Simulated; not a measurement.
Input

```yaml
crystal:
  lattice:
    - [0.0, 1.9996579419, 1.9996579419]
    - [1.9996579419, 0.0, 1.9996579419]
    - [1.9996579419, 1.9996579419, 0.0]
  atoms:
    - { symbol: Ag, position: [0.0, 0.0, 0.0] }
hamiltonian:
  xc: lda
  pseudopotentials:
    kind: paw
    paw:
      Ag: "pseudopotentials/Ag.paw"
basis:
  ecutwfc: 420
  fft_grid_basis: typed
kpoints:
  mp_grid: { grid: [2, 2, 2], shift: [0, 0, 0] }
magnetization:
  spin_polarized: false
scf:
  occupations: { method: fermi_dirac, width: 0.1 }
  lower_state_search: "off"
output:
  stress: true
```

Terminal output

```
Warning: the record states the generating functional pbe (its physics header spells it `PBE`), which answers neither for hamiltonian.xc's functional nor for the lda family's — results may be inconsistent (PPs are generated against a specific XC)
Engine: dft, x86_64-unknown-linux-gnu
Pseudopotentials: kind: paw
Pseudopotential: Ag, paw, valence charge 19, recommended cutoff 420 eV (normal) 
Functional definition: SPW92
  exchange = slater_x
  correlation = pw_c
Crystal: 1 atoms, lattice volume = 15.992 Å³
Basis set: ecut = 420 eV, 331 PW (Γ)
Bands: 14, of which v1, the nominal top of the filled ones, is band 10 counted from 1 (9 counted from 0)
Symmetry: 48 space group operations
Space group: Fm-3m (ITA 225), of the structure as read, at distance tolerance 2.5e-5 Å
k-points: 3 of 8
Non-local potential: Ag, projectors of the file, l = 0: 3, l = 1: 2, l = 2: 2, l = 3: 1
PAW form: soft (Blöchl's): semilocal exchange-correlation on the pseudo side does not see the compensation charge
PAW frozen core: Ag, regenerated for the run's functional, and the local potential with it (the file was generated under x = pbe(κ = 0.804, μ = 0.2195149727645171), c = pbe(β = 0.06672455060314922))
PAW one-centre angular grid: Ag, 590 points (default); XC on 64 Gauss nodes
Initial density: superposition of atomic densities (neutral atoms: chi_scale 0, normalization atom), corrected by the library's trained network
Initial wavefunctions: pseudopotential atomic-orbital guess
Functional: x = slater, c = lda
SCF iter   1: F=—  HF=-7455.968852 eV  |F-HF|=—  |Δ(HF+E_count)|=         —  Δρ=1.79e-2  dr2=4.54e-2  ethr=1.77e-3  ⟨swp⟩=4.0  Hψ=203  notcnv=0
SCF iter   2: F=—  HF=-7455.956602 eV  |F-HF|=—  |Δ(HF+E_count)|=   1.23e-2  Δρ=6.83e-3  dr2=5.16e-3  ethr=2.39e-4  ⟨swp⟩=2.7  Hψ=103  notcnv=0
SCF iter   3: F=—  HF=-7455.955373 eV  |F-HF|=—  |Δ(HF+E_count)|=   1.23e-3  Δρ=2.68e-3  dr2=9.85e-4  ethr=2.72e-5  ⟨swp⟩=2.3  Hψ=62  notcnv=0
SCF iter   4: F=—  HF=-7455.955206 eV  |F-HF|=—  |Δ(HF+E_count)|=   1.67e-4  Δρ=8.26e-4  dr2=9.38e-5  ethr=5.18e-6  ⟨swp⟩=1.0  Hψ=42  notcnv=0
SCF iter   5: F=—  HF=-7455.955183 eV  |F-HF|=—  |Δ(HF+E_count)|=   2.31e-5  Δρ=1.28e-4  dr2=2.23e-6  ethr=4.94e-7  ⟨swp⟩=1.0  Hψ=42  notcnv=0
SCF iter   6: F=-7455.955183 eV  HF=-7455.955183 eV  |F-HF|=8.82e-10  |Δ(HF+E_count)|=   3.11e-7  Δρ=1.02e-5  dr2=1.23e-8  ethr=5.26e-10  ⟨swp⟩=3.0  Hψ=150  notcnv=0
SCF 1 converged in 6 iterations: F = -7455.955183 eV  dr2 = 1.23e-8
SCF converged after 6 iterations
Free energy (F): -7455.955183 eV
Harris-Foulkes:  -7455.955183 eV  (|F-HF|=8.82e-10)
Internal energy: -7455.898949 eV  (E = F + TS)
E sigma→0 (E₀):  -7455.927066 eV
Entropy (-TS):   -0.056234 eV (-56.234 meV/atom)
Fermi energy:    17.944153 eV
--- Per-component energies (eV) ---
  E_band       = -205.330690
  E_kinetic    = 531.323704
  E_local      = -2107.147284  (includes V_loc(G=0)·N_el)
  E_nonlocal   = 88.763865
  E_hartree    = 965.815136
  E_xc         = -183.801115
  E_vxc        = -234.773531  (∫ρ·V_xc dr)
  E_paw        = -3771.898669  (= ΣΔE_a)
  E_vpaw       = -415.127483  (= ΣTr[D̂ρ^β])
  E_aug_tail   = 0.000246  (compensation charges beyond the density's cutoff)
  E_ewald      = -2979.679640
  E_core_change = 0.724807  (= ΣΔE_core)
  E_smearing   = -0.056234  (= −TS)
  E_closure    = -0.000000  (closes the sum)
  Σ components = -7455.955183   (vs F -7455.955183, Δ=0.00e0)
--- Stress (GPa, compression-positive) ---
       30.566149      -0.000000       0.000000
       -0.000000      30.566149      -0.000000
       -0.000000       0.000000      30.566149
  P = ⅓ Tr σ = 30.5661 GPa (305.661 kbar)
```

Launched by

```sh
dft run input.yaml --threads 2 --pin off --max-ram 5120MiB --backend cpu --events-out ev --progress --plain --runs-dir out
```

On 2 threads of Intel(R) Xeon(R) 6975P-C (Granite Rapids) (shared host) this took about 0.3 s of wall time and 0.35 s of CPU time, with 0.39 GiB at the peak.
